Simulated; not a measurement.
An input:

```yaml
crystal:
  lattice:
    - [3.1631972627, 0.0, 0.0]
    - [-1.5815986313, 2.7394091867, 0.0]
    - [0.0, 0.0, 10.3310022599]
  atoms:
    - { symbol: Hf, position: [0.0, 0.0, 0.0] }
    - { symbol: Hf, position: [0.0, 0.0, 0.5] }
    - { symbol: Hf, position: [0.3333333333, 0.6666666667, 0.25] }
    - { symbol: Hf, position: [0.6666666667, 0.3333333333, 0.75] }
hamiltonian:
  xc: pbesol
  pseudopotentials:
    kind: paw
    paw:
      Hf: "pseudopotentials/Hf.paw"
basis:
  ecutwfc: 420
  fft_grid_basis: typed
kpoints:
  mp_grid: { grid: [11, 11, 3], shift: [0, 0, 0] }
magnetization:
  spin_polarized: false
scf:
  occupations: { method: fermi_dirac, width: 0.1 }
relax:
  max_steps: 60
  f_tol: 0.01
  cell: {}
```

Terminal output

```
Warning: the record states the generating functional pbe (its physics header spells it `PBE`), which answers neither for hamiltonian.xc's functional nor for the pbesol family's — results may be inconsistent (PPs are generated against a specific XC)
Engine: dft, x86_64-unknown-linux-gnu
Pseudopotentials: kind: paw
Pseudopotential: Hf, paw, valence charge 26, recommended cutoff 420 eV (normal) 
Functional definition: PBEsol
  exchange = pbesol_x
  correlation = pbesol_c
Crystal: 4 atoms, lattice volume = 89.521 Å³
Basis set: ecut = 420 eV, 1739 PW (Γ), exchange–correlation on 48×48×144 points (8 copies of the dense FFT grid, shifted against one another)
Bands: 63, of which v1, the nominal top of the filled ones, is band 52 counted from 1 (51 counted from 0)
Symmetry: 24 space group operations
Space group: P63/mmc (ITA 194), of the structure as read, at distance tolerance 4.5e-5 Å
k-points: 32 of 363
Non-local potential: Hf, projectors of the file, l = 0: 3, l = 1: 2, l = 2: 2, l = 3: 3
PAW form: soft (Blöchl's): semilocal exchange-correlation on the pseudo side does not see the compensation charge
PAW frozen core: Hf, regenerated for the run's functional, and the local potential with it (the file was generated under x = pbe(κ = 0.804, μ = 0.2195149727645171), c = pbe(β = 0.06672455060314922))
PAW one-centre angular grid: Hf, 590 points (default); XC on 64 Gauss nodes
Initial density: superposition of atomic densities (neutral atoms: chi_scale 0, normalization atom), corrected by the library's trained network
Initial wavefunctions: pseudopotential atomic-orbital guess
Functional: x = pbesol(κ = 0.804, μ = 0.12345679012345678), c = pbesol(β = 0.046)
SCF iter   1: F=—  HF=-62391.934923 eV  |F-HF|=—  |Δ(HF+E_count)|=         —  Δρ=3.55e-3  dr2=1.87e-2  ethr=1.77e-3  ⟨swp⟩=4.5  Hψ=5779  notcnv=0  defer=7
SCF iter   2: F=—  HF=-62391.933862 eV  |F-HF|=—  |Δ(HF+E_count)|=   1.06e-3  Δρ=2.07e-3  dr2=4.45e-3  ethr=1.80e-5  ⟨swp⟩=2.0  Hψ=2470  notcnv=0  defer=14
SCF iter   3: F=—  HF=-62391.933560 eV  |F-HF|=—  |Δ(HF+E_count)|=   3.02e-4  Δρ=6.80e-4  dr2=6.17e-4  ethr=4.28e-6  ⟨swp⟩=2.0  Hψ=3133  notcnv=0  defer=14
SCF iter   4: F=—  HF=-62391.933186 eV  |F-HF|=—  |Δ(HF+E_count)|=   3.74e-4  Δρ=2.83e-4  dr2=9.87e-5  ethr=5.93e-7  ⟨swp⟩=2.0  Hψ=3668  notcnv=0  defer=14
SCF iter   5: F=—  HF=-62391.933177 eV  |F-HF|=—  |Δ(HF+E_count)|=   9.32e-6  Δρ=8.08e-5  dr2=5.40e-6  ethr=9.49e-8  ⟨swp⟩=2.2  Hψ=3236  notcnv=0  defer=14
SCF iter   6: F=—  HF=-62391.933178 eV  |F-HF|=—  |Δ(HF+E_count)|=   1.01e-6  Δρ=3.00e-5  dr2=9.52e-7  ethr=5.19e-9  ⟨swp⟩=2.1  Hψ=3428  notcnv=0  defer=14
SCF iter   7: F=—  HF=-62391.933177 eV  |F-HF|=—  |Δ(HF+E_count)|=   8.87e-7  Δρ=1.84e-5  dr2=2.04e-7  ethr=9.15e-10  ⟨swp⟩=2.1  Hψ=3673  notcnv=0  defer=14
SCF iter   8: F=-62391.933177 eV  HF=-62391.933177 eV  |F-HF|=3.67e-9  |Δ(HF+E_count)|=   7.66e-8  Δρ=2.87e-6  dr2=9.61e-9  ethr=9.62e-11  ⟨swp⟩=5.1  Hψ=8123  notcnv=0
SCF 1 converged in 8 iterations: F = -62391.933177 eV  dr2 = 9.61e-9
...
SCF iter   1: F=—  HF=-62391.969107 eV  |F-HF|=—  |Δ(HF+E_count)|=         —  Δρ=3.64e-5  dr2=1.52e-7  ethr=3.45e-9  ⟨swp⟩=4.1  Hψ=13140  notcnv=0
SCF iter   2: F=—  HF=-62391.969121 eV  |F-HF|=—  |Δ(HF+E_count)|=   1.35e-5  Δρ=2.78e-5  dr2=3.19e-7  ethr=1.46e-10  ⟨swp⟩=3.2  Hψ=4637  notcnv=0
SCF iter   3: F=—  HF=-62391.969121 eV  |F-HF|=—  |Δ(HF+E_count)|=   7.78e-8  Δρ=1.55e-5  dr2=8.04e-8  ethr=1.46e-10  ⟨swp⟩=2.0  Hψ=3570  notcnv=0
SCF iter   4: F=—  HF=-62391.969121 eV  |F-HF|=—  |Δ(HF+E_count)|=   1.61e-9  Δρ=2.01e-6  dr2=1.81e-9  ethr=7.73e-11  ⟨swp⟩=3.0  Hψ=3951  notcnv=0
SCF iter   5: F=—  HF=-62391.969121 eV  |F-HF|=—  |Δ(HF+E_count)|=  4.51e-10  Δρ=4.37e-7  dr2=5.22e-11  ethr=1.74e-12  ⟨swp⟩=2.0  Hψ=3690  notcnv=0
SCF iter   6: F=—  HF=-62391.969121 eV  |F-HF|=—  |Δ(HF+E_count)|=  5.09e-11  Δρ=1.15e-7  dr2=2.10e-11  ethr=1.00e-12  ⟨swp⟩=5.5  Hψ=8780  notcnv=0
SCF iter   7: F=-62391.969121 eV  HF=-62391.969121 eV  |F-HF|=7.28e-12  |Δ(HF+E_count)|=  1.46e-11  Δρ=4.48e-8  dr2=9.10e-13  ethr=1.00e-12  ⟨swp⟩=4.9  Hψ=7187  notcnv=0
SCF 6 converged in 7 iterations: F = -62391.969121 eV  dr2 = 9.10e-13
relax step   6: F+E_penalty+E_count = -62391.96912068 eV  Δ(F+E_penalty+E_count) = +7.142e-4 eV  max|allowed force component| = 2.637e-16 eV/Å  Δτ_max = 0.0000 Å  P = -0.005 GPa  Ω = 86.925 Å³  stress off target by 5.80e-3 GPa  SCF on the basis re-selected at this cell (its energy is not comparable with the rows above)  (7 SCF iters)
basis re-selected at this cell: Δ(F+E_penalty+E_count) = +7.142e-4 eV, ΔP = -0.002 GPa vs the last step (what re-selecting the basis moved, of the pressure what is left beyond the Pulay correction that the steps carried, after the strain that the cell walked since its last selection, with what the two solves' SCF thresholds leave and, on support functions, any second-order correction that the steps lacked; it is no measure of the basis error at this ecutwfc). This SCF's stress stands 5.80e-3 GPa from its target on what of the cell is left free (relax.cell.stress_tol is 5.00e-2 GPa) and its largest allowed force component is 2.64e-16 eV/Å (relax.f_tol is 1.00e-2 eV/Å): within both
SCF converged after 7 iterations
Free energy (F): -62391.969121 eV
Harris-Foulkes:  -62391.969121 eV  (|F-HF|=7.28e-12)
Internal energy: -62391.796831 eV  (E = F + TS)
E sigma→0 (E₀):  -62391.882976 eV
Entropy (-TS):   -0.172289 eV (-43.072 meV/atom)
Fermi energy:    20.271055 eV
--- Per-component energies (eV) ---
  E_band       = 203.782584
  E_kinetic    = 1702.157479
  E_local      = -19995.719130  (includes V_loc(G=0)·N_el)
  E_nonlocal   = -4954.405492
  E_hartree    = 9421.983010
  E_xc         = -1192.258968
  E_vxc        = -1065.461021  (∫ρ·V_xc dr)
  E_paw        = -27230.369860  (= ΣΔE_a)
  E_vpaw       = 5673.244810  (= ΣTr[D̂ρ^β])
  E_aug_tail   = -0.000005  (compensation charges beyond the density's cutoff)
  E_ewald      = -20148.188230
  E_core_change = 5.004366  (= ΣΔE_core)
  E_smearing   = -0.172289  (= −TS)
  E_closure    = -0.000000  (closes the sum)
  Σ components = -62391.969121   (vs F -62391.969121, Δ=0.00e0)
--- Forces (eV/Å), atoms counted from 1 ---
  atom   1  Hf    -0.00000000     0.00000000     0.00000000
  atom   2  Hf    -0.00000000    -0.00000000    -0.00000000
  atom   3  Hf    -0.00000000     0.00000000     0.00000000
  atom   4  Hf     0.00000000    -0.00000000    -0.00000000
  max |Σ_I F_I| component: 5.55e-17 eV/Å
--- Stress (GPa, compression-positive) ---
       -0.005803       0.000000       0.000000
        0.000000      -0.005803      -0.000000
        0.000000      -0.000000      -0.004505
  P = ⅓ Tr σ = -0.0054 GPa (-0.054 kbar)
--- Relaxed structure (5 steps of the walk, 4 accepted, 1 SCFs on fresh bases) ---
  F+E_penalty+E_count = -62391.96912068 eV   max|allowed force component| = 2.637e-16 eV/Å   (the final SCF, on the basis selected at the relaxed cell)
  cell:  # Å, volume = 86.9254 Å³
    - [3.15429659894921, -2.8786257296808346e-11, -1.5406514699772709e-18]
    - [-1.5771482994496753, 2.7317009857752645, 7.703257349764589e-19]
    - [-5.031767700888945e-18, -5.837681198844813e-34, 10.088139022035362]
  atoms:
    - { symbol: Hf, position: [8.064556302021834e-35, 3.6983135004773065e-35, 1.5413828918563606e-36] }
    - { symbol: Hf, position: [0.0, 1.2083598565363428e-35, 0.5] }
    - { symbol: Hf, position: [0.33333333333333315, 0.6666666666666666, 0.25] }
    - { symbol: Hf, position: [0.6666666666666667, 0.3333333333333333, 0.75] }
```

The PBEsol relaxation behind this (4 atoms in its input) took 22 s of wall time on 2 threads of Intel Xeon Platinum 8375C (Ice Lake). The host was shared, so the time is rough. The program was a development build.
